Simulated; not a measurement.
## Equation of state of tin, simple cubic

Theory: DFT, LDA (PW92), plane waves (420 eV) with PAW, scalar-relativistic. (PAW data from PBE, frozen cores regenerated.)

The cell is scaled uniformly from the relaxed one, with fractional coordinates and shape fixed. Energies are extrapolated to zero smearing, pressures are those at the given smearing. Magnetic state: spin not included.

```
V (Å³/atom)  E − E₀ (meV/atom)  P (GPa)
     23.791               96.1    10.55
     24.872               40.5     6.28
     25.954               10.3     2.96
     27.035                0.1     0.31
     28.117                5.8    -1.80
     29.198               24.3    -3.47
     30.279               52.7    -4.78
```

Fit a third-order Birch-Murnaghan equation.

V₀ = 27.15 Å³/atom, B₀ = 58 GPa, B₀′ = 4.8.

Run times: 7 timed runs behind this took 0.85 to 1.2 s of wall time each (median 1.1 s), on 2 threads of Arm Neoverse V2. The hosts were shared, and the program was a development build.
